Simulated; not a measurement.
Al4SbN3 as one 8-atom ordering on the zincblende lattice, 8 atoms and 42 valence electrons in a cell of about 115 Å³, was run 5 times, each time on 4 threads of Intel(R) Xeon(R) 6975P-C (Granite Rapids), with other jobs on the host.

| run | k mesh | irreducible k | cutoff (eV) | plane waves | bands | SCF iterations | wall time | peak host memory (GiB) |
| --- | --- | --- | --- | --- | --- | --- | --- | --- |
| relaxation, PBE | 8×8×4 | 45 | 420 | 2287 | 29 | 188 | 60 s | 0.56 |
| relaxation, r2SCAN | 8×8×2 | 30 | 500 | 2931 | 29 | 50 | 21 s | 0.68 |
| bands, PBE | 8×8×2 | 30 | 420 | 2289 | 27 | 8 | ? | ? |
| single point, r2SCAN | 8×8×2 | 30 | 500 | 2931 | 27 | 10 | ? | ? |
| single point, PBE+SOC | 8×8×2 | 30 | 420 | 2289 | 54 | 11 | 13 s | 1.1 |

(1) Estimate the missing times and memories.

## Answers

(1)

| run | wall time | peak host memory (GiB) |
| --- | --- | --- |
| bands, PBE | 2.8 s | 0.53 |
| single point, r2SCAN | 4.3 s | 0.65 |

Only the levels marked +SOC include spin-orbit coupling.
